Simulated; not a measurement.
## KAl2: before and after

The calculation used an electronic-structure code, DFT PBE, scalar-relativistic, plane waves, PAW. All cells share a 420 eV cutoff and Γ-centred k meshes spaced at most 0.3 Å⁻¹ (0.19 for metals, 2π included).

The start was the rutile type (P4_2/mnm, No. 136), relaxed within its symmetry. A cell of 6 atoms (1 times the primitive one) was then disturbed at random, relaxed without symmetry and relaxed once more on a fine mesh. For metals, differences of a few meV/atom aren't resolved.

Before:

Space group P4_2/mnm (No. 136). a = 6.376 Å, b = 6.376 Å, c = 6.550 Å, α = 90.00°, β = 90.00°, γ = 90.00°
```csv
atom,site,symmetry,x,y,z
K,2a,m.mm,0.0000,0.0000,0.0000
Al,4f,m.2m,0.3574,0.3574,0.0000
```

After:

```
K Al
1.0
     2.24254   -6.60406    0.00000
     2.24254    6.60406    0.00000
     0.00000    0.00000    5.64671
K Al
2 4
Direct
  0.21528 0.78472 0.75000
  0.78472 0.21528 0.25000
  0.05569 0.94431 0.25000
  0.94431 0.05569 0.75000
  0.50000 0.50000 0.00000
  0.50000 0.50000 0.50000
```

Q: Is this a distortion of the same structure or a reconstruction, and what lowers the energy?

A: A reconstruction, from P4_2/mnm (No. 136) to Cmcm (No. 63). Each Al has on average 5.5 K contacts in place of 3, longer on average (3.42 → 3.79 Å); each Al has on average 6 Al contacts in place of 1, longer on average (2.57 → 2.83 Å); K–K bonds form, at 3.72 Å.

Q: What does it gain?

A: 881 meV/atom, with the volume going from 44.38 to 27.88 Å³/atom. Against the elements the energy goes from 1.04 to 0.16 eV/atom, so the compound stays hypothetical.

Cost: 4 runs of about 14 core-minutes in all, on Arm Neoverse V1 (shared hosts).